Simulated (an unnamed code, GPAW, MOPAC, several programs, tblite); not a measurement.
# Many methods on one cell: SiSiHF (chair-type functionalised monolayer)

SiSiHF as a chair-type functionalised monolayer, relaxed with r2SCAN in the unnamed code, was computed with several methods. The sheet's in-plane cell has a = 3.893 Å, b = 3.893 Å (γ = 120.0°), and its outermost atoms lie 3.81 Å apart along the normal. Si is surrounded by 1 H at 1.49 Å and 3 Si at 2.36 Å; Si is surrounded by 1 F at 1.60 Å and 3 Si at 2.36 Å; H is surrounded by 1 Si at 1.49 Å and 6 H at 3.89 Å; F is surrounded by 1 Si at 1.60 Å. Note: simulated data, non-magnetic, for a generated structure that need not be the stable one.

```cif
data_structure
_symmetry_space_group_name_H-M 'P 1'
_symmetry_Int_Tables_number 1
_cell_length_a 3.8933
_cell_length_b 3.8933
_cell_length_c 31.0516
_cell_angle_alpha 90.000
_cell_angle_beta 90.000
_cell_angle_gamma 120.000
_cell_volume 407.62
loop_
_atom_site_label
_atom_site_type_symbol
_atom_site_fract_x
_atom_site_fract_y
_atom_site_fract_z
_atom_site_occupancy
Si1 Si 0.33333 0.66667 0.33357 1
Si2 Si 0.66667 0.33333 0.31069 1
H1 H 0.33333 0.66667 0.38169 1
F1 F 0.66667 0.33333 0.25902 1
```
Two periodic directions, a and b.

Gaps and times are for a single point on this cell. Times are rough, from shared hosts (Arm Neoverse V2), and each method has its own mesh and cell size. PM6 (MOPAC), PM7 (MOPAC), GFN1-xTB (tblite), GFN2-xTB (tblite) treat a cluster of cells at its zone centre, which samples few k points: where these miss a band edge, the gap comes out too large for that reason alone. Gaps from k meshes are read at a limited set of points (mesh, symmetry points, PBE's band edges), so each method's own least gap may be somewhat smaller. xTB and the PM methods were fitted mostly to molecules, and can miss a solid's gap by electronvolts. Minimal bases can be far off for gaps. GLLB-SC's gap includes the derivative discontinuity. d marks a direct gap, i an indirect one (no mark: not told apart), a dash a value that wasn't computed or didn't pass its checks.

```csv
method,kind,gap (eV),atoms computed,processor time
GFN1-xTB (tblite),tight binding,1.08,36,
GFN2-xTB (tblite),tight binding,1.79,36,
PM7 (MOPAC),semi-empirical,7.77,36,
light PBE (260 eV and a coarse mesh),light plane-wave,1.63 d,4,2.9 s
PM6 (MOPAC),semi-empirical,4.93,36,
PBE/single zeta (GPAW),small basis,1.89 d,4,
PBE,semilocal,1.64 d,4,14 s
r2SCAN,semilocal,1.90 d,4,34 s
GLLB-SC (GPAW),model potential,2.83,4,
```

Against r2SCAN (1.90 eV) and with closed or daggered gaps left aside, the nearest gap at the points sampled is that of PBE/single zeta (GPAW) (-0.01 eV) and the farthest that of PM7 (MOPAC) (+5.87 eV). r2SCAN is only a yardstick of convenience: semilocal gaps usually lie below measured ones, which GLLB-SC and hybrids aim to mend.
